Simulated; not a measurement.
Computed with DFT PBE, scalar-relativistic, plane waves, PAW. Settings: cutoff 420 eV, Γ-centred meshes spaced at most about 0.3 Å⁻¹, and about 0.25 Å⁻¹ or finer for metals (2π included), Gaussian smearing. No spin polarisation.

Each guess is relaxed in cell and atoms at zero pressure, on a coarse mesh first where it starts far from rest and then on a converged one. The steps can't lower the symmetry of the start, but it can rise. Energies are static (0 K, no zero-point motion).

Two unrelaxed guesses for TiSb2Se2:

A. (collinear spin from parallel moments)

```xyz
5
Lattice="5.2390 0.0000 0.0000 -2.6195 4.5371 0.0000 0.0000 0.0000 6.3039" Properties=species:S:1:pos:R:3 pbc="T T T"
Ti    0.0000    0.0000    3.1520
Sb    0.0000    3.0248    3.1520
Sb    2.6195    1.5124    3.1520
Se    0.0000    0.0000    1.2766
Se    0.0000    0.0000    5.0273
```

B. (collinear spin from parallel moments)

```xyz
5
Lattice="0.0000 3.0293 6.5766 2.9986 0.0000 6.5766 2.9986 3.0293 0.0000" Properties=species:S:1:pos:R:3 pbc="T T T"
Ti    0.0000    0.0000    0.0000
Sb    2.9986    3.0293    4.7772
Sb    2.9986    3.0293    8.3760
Se    4.4979    4.5440    9.8649
Se    1.4993    1.5147    3.2883
```

**Question.** Where do they end, and which end is lower?

**Answer.** B ends lower, by 121 meV/atom. A: P6/mmm at 30.0 Å³/atom → P6/mmm at 37.6 Å³/atom; B: Fmmm at 23.9 Å³/atom → I4/mmm at 26.1 Å³/atom. Counting Sb or Se atoms around Ti (for each partner element, those within 1.25 times its shortest distance or 1.15 times the sum of covalent radii, where it is the nearest in units of that sum or under 1.3; a plus sign parts groups by distance over the sum of covalent radii), the end of A has Ti 2+6 and the end of B has Ti 8. The end of A holds Sb–Sb nets (shortest 2.97 Å); the end of B holds Sb–Sb pairs (shortest 2.90 Å) and Se–Se nets (shortest 2.61 Å). End of A. Conventional cell: a = 5.153 Å, c = 8.183 Å. Ti is surrounded by 2 Se at 2.38 Å and 6 Sb at 2.97 Å; around Sb lie 3 Sb at 2.97 Å, 3 Ti at 2.97 Å and 6 Se at 3.81 Å; Se is surrounded by 1 Ti at 2.38 Å, 1 Se at 3.42 Å and 6 Sb at 3.81 Å. End of B. Conventional cell: a = 3.689 Å, c = 19.176 Å. Ti is surrounded by 8 Sb at 2.99 Å and 4 Ti at 3.69 Å; around Sb lie 1 Sb at 2.90 Å and 4 Ti at 2.99 Å; around Se lie 4 Se at 2.61 Å.

Ends held by symmetry can be saddle points. Neither end is the lowest form computed: that has space group P-3m1 (No. 164) and lies 0.59 eV/atom below the better end. No dispersion correction is applied, so the spacing and binding between layers, chains or molecules are poorly described (I4/mmm, P6/mmm), and this can change margins and order among such cells. These runs have no spin–orbit coupling, which can matter for Sb. Some structure types and database cells were kept out of the candidates from the start, so a known form may be missing.
